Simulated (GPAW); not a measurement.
TiO:

```xyz
2
Lattice="3.0094 0.0000 0.0000 -1.5047 2.6062 0.0000 0.0000 0.0000 2.9371" Properties=species:S:1:pos:R:3 pbc="T T T"
Ti    0.0000    0.0000    0.0000
O     1.5047    0.8687    1.4685
```

The cell comes from a database or a generator and needn't be the stable form of this composition.

Base run:

```yaml
Program: GPAW 26.7.0
Functional: PBE
Potentials_or_basis: GPAW PAW data sets (gpaw-data 1.2.1)
Cutoff: 600 eV
Basis: pw
k_mesh: 7 × 7 × 6
Occupations: gaussian, width 0.05 eV
Spin: collinear spin, ferromagnetic start
Starting_moments: "[2.0, 0.0] μB"
Fixed_moment: 2 μB
Hubbard_terms: Ti d U = 4 eV
```

Its results: pressure -4.0 GPa; net moment 2.00 μB per cell.

**Question.** The run is repeated on the same cell with these changes: fixed moment from 2 μB to none; hubbard terms from Ti d U = 4 eV to Ti d U = 2.5 eV. What comes out?

**Answer.** Pressure -27.6 GPa; net moment 0.00 μB per cell.

Caveats: the cutoff is short for stress and forces, so pressures can be off by a GPa or more; the total moment is fixed, so each spin has its own Fermi level (some runs).

Time and hardware: of two timed runs behind this (inputs of 2 atoms), the shorter took 57 s of wall time and the longer 70 s, on one thread of Intel Xeon at 2.5 GHz (Skylake/Cascade Lake). The hosts were shared, so the times are rough.
